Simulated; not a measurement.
System: Li2VO2, 5 atoms in the cell.

```
V O Li
1.0
     3.22090   -0.01496   -0.05684
    -1.62341    2.78662    0.04086
    -0.09358    0.02364    5.28402
V O Li
1 2 2
Direct
  0.34753 0.31721 0.79248
  0.65500 0.92268 0.01751
  0.01475 0.60468 0.56625
  0.68576 0.93814 0.43682
  0.97598 0.61319 0.16267
```

These are results of PBE+U, plane waves, PAW datasets (generated soft set 1), not measurements.

Cutoff 420 eV; k-mesh 3×3×2 Γ-centred; Fermi–Dirac smearing of 0.15 eV; starting moments V1 3 μB; U(eff) = 3.25 eV on V d (Dudarev, default projectors).

**Question.** How large is the gap on this mesh, is it direct, and where do the band edges lie (fractions of the reciprocal vectors of this cell)?

**Answer.** 1.89 eV, indirect from (0.333, 0.000, -0.500) to (0.000, 0.000, 0.000); the smallest direct gap is 2.39 eV.

**Question.** List the levels near the gap for spin up at (0.000, 0.000, 0.000), (0.000, 0.000, -0.500), (0.000, 0.333, 0.000), (0.333, 0.000, 0.000), (0.333, 0.000, -0.500), in eV from the top of the valence band (v1 is the highest filled band, c1 the lowest empty one).

**Answer.** 
| k | v4 | v3 | v2 | v1 | c1 | c2 | c3 |
| --- | --- | --- | --- | --- | --- | --- | --- |
| (0.000, 0.000, 0.000) | -2.61 | -0.88 | -0.69 | -0.49 | 1.89 | 3.83 | 4.08 |
| (0.000, 0.000, -0.500) | -2.82 | -0.94 | -0.72 | -0.34 | 3.63 | 3.93 | 4.12 |
| (0.000, 0.333, 0.000) | -3.23 | -1.19 | -0.24 | -0.06 | 3.56 | 4.28 | 4.71 |
| (0.333, 0.000, 0.000) | -3.17 | -1.05 | -0.35 | -0.03 | 3.69 | 4.30 | 4.51 |
| (0.333, 0.000, -0.500) | -3.22 | -1.20 | -0.32 | 0.00 | 3.05 | 4.13 | 4.75 |

**Question.** List the levels near the gap for spin down at (0.000, 0.000, 0.000), (0.000, 0.000, -0.500), (0.000, 0.333, 0.000), (0.333, 0.000, 0.000), (0.333, 0.000, -0.500), in eV from the top of the valence band (v1 is the highest filled band, c1 the lowest empty one).

**Answer.** 
```csv
k,v4,v3,v2,v1,c1,c2,c3
"(0.000, 0.000, 0.000)",-3.55,-2.77,-2.59,-2.55,2.48,4.73,4.77
"(0.000, 0.000, -0.500)",-3.63,-3.42,-2.91,-2.68,4.18,4.36,4.75
"(0.000, 0.333, 0.000)",-4.22,-3.83,-3.29,-3.07,3.27,4.76,5.32
"(0.333, 0.000, 0.000)",-4.27,-3.81,-3.44,-3.03,3.36,4.87,5.30
"(0.333, 0.000, -0.500)",-3.93,-3.72,-3.36,-3.12,3.26,4.12,5.27
```

The k-mesh is coarse, so these values belong to this mesh and can lie far from the converged ones. A gap read on the mesh is an upper bound of this method's gap, since the mesh can miss a band edge. The cell is a model and need not be the structure known for this compound. With open shells the self-consistent state may not be the lowest one. Semilocal functionals give gaps that mostly lie well below measured ones.
